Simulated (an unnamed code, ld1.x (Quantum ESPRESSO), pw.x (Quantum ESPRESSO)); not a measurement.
## From atom to crystal: PAW potential for boron

* Element: boron
* Generator: ld1.x (Quantum ESPRESSO) 7.5
* Type: PAW
* Functional: LDA (PW92)
* Relativity: scalar-relativistic
* Frozen core: [He]
* Valence charge: 3
* Reference configuration: 2s1 2p0 (charge +2)
* Partial waves: 2s (bound): rcut 1.20, rcutus 1.65 bohr; 2s channel at -1.9 Ry: rcut 1.20, rcutus 1.65 bohr; 2p (bound, empty): rcut 2.20, rcutus 2.40 bohr; 2p channel at -1.5 Ry: rcut 2.20, rcutus 2.40 bohr; 3d channel at 0.2 Ry: rcut 1.50, rcutus 1.85 bohr
* Local potential: all-electron potential smoothed inside 1.35 bohr (lloc = -1)
* Core correction: a·sin(br)/r model core inside 0.85 bohr
* Augmentation charge: BESSEL, radius 1.35 bohr

Atomic tests: cutoffs needed: 6 Ry and 8 Ry (the cutoffs (Ry, on a coarse ladder) from which the occupation-weighted sum of valence levels, in a spherical-Bessel basis at the reference potential, stays within 10 and 1 mRy of its value at 400 Ry) The cutoffs count occupied waves only; the empty 2p level needs 10 Ry at the loose tolerance.; ghost test: no extra level below or beside the all-electron valence levels (s, p, d, f tested) (spherical-Bessel basis up to 400 Ry, 20 bohr box); largest excitation error: -11 meV (all-electron minus pseudo) for 2s0 2p3, out of 7 test configurations.

Crystal test: sc B in pw.x 7.5, no spin, 17³ k-points, Fermi–Dirac smearing 0.01 Ry, cutoffs 40/320 Ry. The lattice is a test structure that the element need not adopt, and mesh and smearing are coarse.

pw.x input:

```
&control
  calculation='scf', prefix='x', pseudo_dir='./', outdir='./tmp', tstress=.true., disk_io='low'
/
&system
  ibrav=0, nat=1, ntyp=1, ecutwfc=40, ecutrho=320, nbnd=8,
  occupations='smearing', smearing='fd', degauss=0.01
/
&electrons
  conv_thr=1e-09, mixing_beta=0.4, electron_maxstep=70
/
ATOMIC_SPECIES
B 1.0 B.UPF
CELL_PARAMETERS angstrom
  1.86807221 0.00000000 0.00000000
  0.00000000 1.86807221 0.00000000
  0.00000000 0.00000000 1.86807221
ATOMIC_POSITIONS crystal
B 0.0000 0.0000 0.0000
K_POINTS automatic
17 17 17 0 0 0
```

```bash
pw.x < B.scf.in > B.scf.out
```

Q: How does the run end?

A: It converges; the pressure is 1.33 GPa against -1.14 GPa from all-electron LAPW. The largest radius (2.40 bohr) exceeds half the bond length (1.77 bohr), so the spheres overlap, which is one possible source of error among others. The log shows:

```
     unit-cell volume          =      43.9924 (a.u.)^3
     number of electrons       =         3.00
     number of Kohn-Sham states=            8
     kinetic-energy cutoff     =      40.0000  Ry
     charge density cutoff     =     320.0000  Ry
     scf convergence threshold =      1.0E-09
     Exchange-correlation= SLA  PW   NOGX NOGC
     number of k points=   165  Fermi-Dirac smearing, width (Ry)=  0.0100
     iteration #  1     ecut=    40.00 Ry     beta= 0.40
     total energy              =     -10.88525218 Ry
     estimated scf accuracy    <       0.02234985 Ry
     iteration #  2     ecut=    40.00 Ry     beta= 0.40
     total energy              =     -10.90255870 Ry
     estimated scf accuracy    <       0.00712569 Ry
     iteration #  3     ecut=    40.00 Ry     beta= 0.40
     total energy              =     -10.90367299 Ry
     estimated scf accuracy    <       0.00020691 Ry
     iteration #  4     ecut=    40.00 Ry     beta= 0.40
     total energy              =     -10.90368094 Ry
     estimated scf accuracy    <       0.00000031 Ry
     iteration #  5     ecut=    40.00 Ry     beta= 0.40
     total energy              =     -10.90368101 Ry
     estimated scf accuracy    <          1.8E-09 Ry
     iteration #  6     ecut=    40.00 Ry     beta= 0.40
     total energy              =     -10.90368103 Ry
     estimated scf accuracy    <          1.6E-09 Ry
     iteration #  7     ecut=    40.00 Ry     beta= 0.40
     the Fermi energy is    10.4257 ev
!    total energy              =     -10.90368103 Ry
     estimated scf accuracy    <          6.1E-13 Ry
     smearing contrib. (-TS)   =      -0.00135126 Ry
     The total energy is F=E-TS. E is the sum of the following terms:
     one-electron contribution =       3.95166407 Ry
     hartree contribution      =       0.09682127 Ry
     xc contribution           =      -2.46987404 Ry
     ewald contribution        =      -7.23360608 Ry
     one-center paw contrib.   =      -5.24733499 Ry
     convergence has been achieved in   7 iterations
          total   stress  (Ry/bohr**3)                   (kbar)     P=       13.33
```

One of the runs behind this needed 1 s on one thread of Arm Neoverse V2. The machine was shared, so the time is rough.
